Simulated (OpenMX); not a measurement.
Crystal: CuO.

```
Cu O
1.0
     2.55255    0.00000    0.00000
     0.00000    2.55255    0.00000
     0.00000    0.00000    2.55255
Cu O
1 1
Cartesian
  0.0000 0.0000 0.0000
  1.2763 1.2763 1.2763
```

Measurements of this composition are mostly on another form, of space group No. 15.

```yaml
Program: OpenMX 3.8.5
Task: single point
Functional: PBE
Potentials_or_basis: OpenMX 2013 PBE set, Cu6.0H-s3p2d2, O6.0-s2p2d1, grid cutoff 500 Ry
k_mesh: 11 × 11 × 11
Occupations: fermi-dirac, width 0.05 eV
Spin: no spin polarisation
```

On this cell: pressure 23.3 GPa; largest force zero by symmetry; band gap on the k mesh none (metal or under the smearing width).

The same run follows on a disturbed copy (atoms moved at random, drawn with an rms of 0.05 Å):

```xyz
2
Lattice="2.5526 0.0000 0.0000 0.0000 2.5526 0.0000 0.0000 0.0000 2.5526" Properties=species:S:1:pos:R:3 pbc="T T T"
Cu    0.0329    0.0070   -0.0094
O     1.2348    1.2821    1.2772
```

Task: What does the disturbed cell give?

Result: The energy (extrapolated to zero smearing) moves by +3.6 meV/atom; pressure 24.0 GPa; largest force 0.200 eV/Å; band gap on the k mesh none (metal or under the smearing width).

Forces on the atoms (eV/Å):
```
Cu  -0.198  0.021  0.020
O    0.188  0.002 -0.029
```

The forces don't sum to zero, so they hold noise of the program's grid.

Caveats: the basis of atomic orbitals isn't converged, which shifts pressures, moduli and gaps; an odd number of electrons without spin polarisation forces a metal; a magnetic or distorted state may lie lower; the run has no spin polarisation; semilocal functionals often make such compounds metallic where correlation or magnetic order opens a gap, which also shifts bond lengths; so large a pressure means that the cell lies far from this level's equilibrium, or that cutoff or potentials fall short (some runs).

Time and hardware: of two timed runs behind this (PBE single point; inputs of 2 atoms), the shorter took 3.7 min of wall time and the longer 4.3 min, on one thread of Intel Xeon Platinum 8488C (Sapphire Rapids). Launch command: `openmx CuO.dat -nt 1 > CuO.std`. The hosts were shared, so the times are rough.
